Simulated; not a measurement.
What a trial cell of TeAs3 relaxes into

The calculation used DFT r2SCAN, scalar-relativistic, plane waves, PAW. Cutoff 500 eV, Γ-centred k mesh, Gaussian smearing, no spin polarisation in the final step.

TeAs3 was placed on the Cu3Au (L1_2) structure type (Pm-3m, No. 221), with Te in place of Au, As in place of Cu, at a guessed volume.

```yaml
crystal:
  lattice:
    - [4.53286, 0.00000, 0.00000]
    - [0.00000, 4.53286, 0.00000]
    - [0.00000, 0.00000, 4.53286]
  atoms:
    - { symbol: Te, position: [0.00000, 0.00000, 0.00000] }
    - { symbol: As, position: [0.00000, 0.50000, 0.50000] }
    - { symbol: As, position: [0.50000, 0.00000, 0.50000] }
    - { symbol: As, position: [0.50000, 0.50000, 0.00000] }
```

Cell and atoms relax at zero pressure; the relaxation can't lower the symmetry of the start. After a coarse first stage the cell is made exact in the group found at 0.06 Å.

Energies over the elements count from the elements' standard structures at the same level, with no empirical corrections.

Q: Which crystal results?

A: It keeps Pm-3m (No. 221). The result has the Cu3Au (L1_2) structure. Conventional cell: a = 4.399 Å. Te is coordinated by 12 As at 3.11 Å; As is coordinated by 4 Te at 3.11 Å and 8 As at 3.11 Å.

Space group Pm-3m (No. 221). a = 4.399 Å, b = 4.399 Å, c = 4.399 Å, α = 90.00°, β = 90.00°, γ = 90.00°
```tsv
atom	site	symmetry	x	y	z
Te	1a	m-3m	0.0000	0.0000	0.0000
As	3c	4/mm.m	0.0000	0.5000	0.5000
```

Q: What are its volume, energy, density and gap?

A: The volume per atom is 21.28 Å³ and the density is 6.87 g/cm³. The energy over the elements is 0.80 eV/atom and the gap on the 10×10×10 mesh is 0 eV (a metal).

The final run used a 10×10×10 mesh on its 4-atom cell and 0.10 eV smearing. The k mesh leaves about 4 meV/atom of noise in metals. Spin–orbit coupling is left out. Symmetry constrained the relaxation, so the result can be a saddle point. The steps took roughly 100 core-seconds in all.

Cost: 3 runs of about 1.6 core-minutes in all, on Intel Xeon Platinum 8488C (Sapphire Rapids) (shared hosts).